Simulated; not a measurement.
What strain does to CuCl (zincblende)

Zincblende CuCl, relaxed with r2SCAN. It is cubic, F-43m (No. 216); a = 5.358 Å in the conventional setting, 19.22 Å³ an atom. Cu has 4 Cl at 2.32 Å; Cl has 4 Cu at 2.32 Å.

The axes x, y and z are those of this cell:
```
CELL_PARAMETERS angstrom
0.00000 2.67876 2.67876
2.67876 0.00000 2.67876
2.67876 2.67876 0.00000
ATOMIC_POSITIONS crystal
Cu 0.00000 0.00000 0.00000
Cl 0.25000 0.25000 0.25000
```

Unstrained: PBE gives a direct gap of 0.596 eV at Γ. r2SCAN gives a direct gap of 0.970 eV at Γ. The HSE06 gap is direct at Γ: 2.409 eV. Meshes: PBE 8×8×8, r2SCAN 8×8×8, HSE06 6×6×6. Strains are changes of length per length, and xy shears are angles. After each strain the atoms were relaxed again with r2SCAN in this cell and within any symmetry left, so distortions that break it or need a larger cell weren't tested; points keep the names that they have in the unstrained zone. Spin-unpolarised throughout; all numbers are computed.

Changes of the least gap in eV (an overlap counts as a negative gap):

| strain | volume change (%) | space group | PBE | r2SCAN | HSE06 | energy rise, r2SCAN (meV/atom) |
| --- | --- | --- | --- | --- | --- | --- |
| epitaxial -1.5 % in the plane normal to [111], free normal strain +1.95 % | -1.1 | R3m | +0.004 | 0.000 | -0.016 | 1.5 |
| uniaxial -2.0 % along [111] | -2.0 | R3m | +0.026 | +0.029 | +0.011 | 1.8 |
| xy shear, engineering strain (angle) +0.5 % | 0.0 | Imm2 | -0.005 | -0.005 | -0.005 | 0.0 |
| epitaxial -2.5 % in the xy plane, free normal strain +4.12 % | -1.0 | I-4m2 | -0.004 | -0.001 | -0.013 | 2.2 |
| isotropic +4.0 % on every length | +12.5 | F-43m | -0.198 | -0.218 | -0.125 | 42.1 |

Epitaxial -1.5 % in the plane normal to [111], free normal strain +1.95 %. HSE06: the gap goes from 2.409 to 2.393 eV (-0.016 eV); with r2SCAN the top three valence levels at Γ, degenerate before, become 1+2 from the top over 53 meV. Stress change with r2SCAN, compression positive: xx +0.57, yy +0.57, zz +0.57, xy -0.28, xz -0.28, yz -0.28 GPa.

Uniaxial -2.0 % along [111], other directions held. HSE06: the gap goes from 2.409 to 2.420 eV (+0.011 eV); with r2SCAN the top three valence levels at Γ, degenerate before, become 2+1 from the top over 55 meV. Stress change with r2SCAN, compression positive: xx +1.18, yy +1.18, zz +1.18, xy +0.17, xz +0.17, yz +0.17 GPa.

Xy shear, engineering strain (angle) +0.5 %. HSE06: the gap goes from 2.409 to 2.404 eV (-0.005 eV); with r2SCAN the top three valence levels at Γ, degenerate before, become 1+1+1 from the top over 11 meV. Stress change with r2SCAN, compression positive: xx 0.00, yy 0.00, zz 0.00, xy -0.07 GPa.

Epitaxial -2.5 % in the xy plane, free normal strain +4.12 %. HSE06: the gap goes from 2.409 to 2.396 eV (-0.013 eV); with r2SCAN the top three valence levels at Γ, degenerate before, become 2+1 from the top over 106 meV. Stress change with r2SCAN, compression positive: xx +0.74, yy +0.74, zz +0.01 GPa.

Isotropic +4.0 % on every length. HSE06: the gap goes from 2.409 to 2.284 eV (-0.125 eV). Stress change with r2SCAN, compression positive: xx -4.97, yy -4.97, zz -4.97 GPa. For HSE06, dE_g/d ln V = -1.1 eV over this step.

The meshes of the hybrids are coarse, so their gaps aren't converged to the digits shown.

The splittings at Γ are without spin-orbit coupling, which regroups them where it is of like size.

Wall-clock times with 2 atoms in the input: PBE single point (6 runs), 0.74 to 1.8 s each; r2SCAN single point (6 runs), 1.4 to 3.5 s each; HSE06 single point (6 runs), 16 to 24 s each. They ran on 4 threads of Arm Neoverse V2. Launch command: `dft run input.yaml --threads 4 --pin off --max-ram 4608MiB --backend cpu --events-out ev --progress --plain --runs-dir out`. Each time covers all that its run computed. The hosts were shared with other jobs. The program was a development build.
